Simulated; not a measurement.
## Trial structures of Li3LuO3

Li3LuO3 was placed in 3 structures, borrowed from other compounds or built from prototypes, and relaxed with PBEsol and then r2SCAN+rVV10, symmetry kept. Energies are static, from a final single point; gaps are the least over its mesh and special points. No spin polarisation and no zero-point or thermal terms; whether a cell exists isn't addressed.

```csv
start,ends in,volume (Å³/atom),"energy, r2SCAN+rVV10 (meV/atom)","gap, r2SCAN+rVV10 (eV)",shaken (PBEsol)
Ca3PCl3 type (No. 221),Pm-3m,9.93,2709,metal,falls 2622 meV
Tl3SbS3 type (No. 160),Pm-3m,11.64,0,1.50,returns (7 atoms)
Zn3PBr3 type (No. 6),Pm,13.33,80,2.67,falls 69 meV
```
Energies count from the lowest cell; the last column tells what a randomly displaced small cell does when relaxed without symmetry, which tests only the distortions that fit it.

Of the symmetric cells the lowest is the one started from Tl3SbS3 type (No. 160), which ends in Pm-3m (No. 221), 80 meV an atom below the next (Zn3PBr3 type (No. 6)). With PBEsol some shaken cells land within 15 meV an atom of the lowest symmetric one. Other structures, not tried here, could lie lower.

The cells shaken are PBEsol's, whose volumes can differ from those tabled by ten per cent. The falls are PBEsol's, in meV an atom on the shaken cell's own mesh; a cell that falls isn't a minimum, and its place in the table may change once it distorts.

The cells in order of energy (the first three):
- Tl3SbS3 type (No. 160): Pm-3m, 11.64 Å³ an atom. Around Li lie 4 O at 2.17 Å; around Lu lie 6 O at 2.17 Å; around O lie 4 Li at 2.17 Å and 2 Lu at 2.17 Å.
- Zn3PBr3 type (No. 6): Pm, 13.33 Å³ an atom. Around Li lie 4 O at 1.94–2.12 Å; around Li lie 3 O at 1.85–2.00 Å; around Li lie 3 O at 1.83–1.96 Å; around Lu lie 5 O at 2.05–2.22 Å; around O lie 3 Li at 1.96 Å and 2 Lu at 2.22 Å; around O lie 4 Li at 1.83–1.94 Å and 1 Lu at 2.05 Å; around O lie 3 Li at 2.00–2.12 Å and 2 Lu at 2.18 Å.
- Ca3PCl3 type (No. 221): Pm-3m, 9.93 Å³ an atom. Around Li lie 2 Lu at 2.06 Å and 4 O at 2.06 Å; around Lu lie 6 Li at 2.06 Å and 12 O at 2.91 Å; around O lie 4 Li at 2.06 Å and 4 Lu at 2.91 Å.

The lowest symmetric cell:
```
Li Lu O
1.0
     3.06529    1.76974    2.50292
    -3.06529    1.76974    2.50292
     0.00000   -3.53949    2.50292
Li Lu O
3 1 3
Direct
  0.54281 0.54281 0.04276
  0.54281 0.04276 0.54281
  0.04276 0.54281 0.54281
  0.04278 0.04278 0.04278
  0.54278 0.04277 0.04277
  0.04277 0.04277 0.54278
  0.04277 0.54278 0.04277
```

Spin-orbit coupling is left out.

Wall times with 7 atoms in the input: r2SCAN+rVV10 single point (3 runs), 6 to 39 s each; r2SCAN+rVV10 relaxation (3 runs), 15 s to 1.9 min each; PBEsol relaxation (6 runs), 10 s to 4.9 min each. They ran on 4 threads of Arm Neoverse V1. Launch command: `dft run input.yaml --threads 4 --pin off --max-ram 4608MiB --backend cpu --events-out ev --progress --plain --runs-dir out`. Each time covers all that its run computed. The hosts were shared, and the program was a development build.
